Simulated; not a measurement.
**A trial form of HfTi₂B₆**

The calculation used DFT PBE, scalar-relativistic, plane waves, PAW. Cutoff 420 eV, Gaussian smearing, Γ-centred meshes. Cell and atoms relax first on a coarse mesh and then on a finer one. In between, the cell is made exact in the group found at 0.06 Å. In metals the finer mesh still leaves noise of several meV/atom or more. The steps can't lower the symmetry of their start. No spin polarisation in the relaxation; trial moments died out in a coarse test.

The cell of HfTi₂B₆ is invented: random cell by space group and Wyckoff sites (P6/mmm, No. 191). Lengths were set from tabulated atomic sizes, so they are only a guess.

Space group P6/mmm (No. 191). a = 4.500 Å, b = 4.500 Å, c = 4.400 Å, α = 90.00°, β = 90.00°, γ = 120.00°
```csv
atom,site,symmetry,x,y,z
Hf,1b,6/mmm,0.0000,0.0000,0.5000
Ti,2d,-6m2,0.3333,0.6667,0.5000
B,6l,mm2,0.1924,0.8076,0.0000
```

The zero of energy is the elements' standard structures at the same level; no fitted shifts are applied.

Problem. Where does the relaxation end?

Solution. The symmetry stays P6/mmm (No. 191). The volume per atom grows by 23.2 %, from 8.6 to 10.6 Å³. The shortest distance goes from 1.50 Å (B–B) to 1.74 Å (B–B). The ratio c/a of the conventional cell changes by a factor of 0.63. The energy falls by about 0.72 eV/atom (the start's value is from the coarse mesh). Conventional cell: a = 5.638 Å, c = 3.453 Å. Hf has 12 B at 2.45 Å and 6 Ti at 3.26 Å; around Ti lie 6 B at 2.30 Å, 3 Hf at 3.26 Å and 3 Ti at 3.26 Å; around B lie 2 B at 1.74 Å, 2 Ti at 2.30 Å and 2 Hf at 2.45 Å.

```
Hf Ti B
1.0
     5.63824    0.00000    0.00000
    -2.81912    4.88286    0.00000
     0.00000    0.00000    3.45270
Hf Ti B
1 2 6
Direct
  0.00000 0.00000 0.50000
  0.33333 0.66667 0.50000
  0.66667 0.33333 0.50000
  0.17770 0.82230 0.00000
  0.17770 0.35539 0.00000
  0.64461 0.82230 0.00000
  0.82230 0.17770 0.00000
  0.82230 0.64461 0.00000
  0.35539 0.17770 0.00000
```

Problem. How does it come out in energy, and is it a metal?

Solution.

* Energy over the elements: 0.00 eV/atom
* Gap on the 12×12×12 mesh of the 9-atom cell: 0 eV (a metal)

The formation energy is too near zero to say whether this cell lies below the elements.

The last run used Gaussian smearing of 0.10 eV. For metals, differences of a few meV/atom aren't resolved. These runs have no spin–orbit coupling, which can matter for Hf. A structure relaxed within its symmetry needn't be a true minimum. In all, the 4 runs took 11 min on 1 thread of AMD EPYC (Zen 3) (shared host).
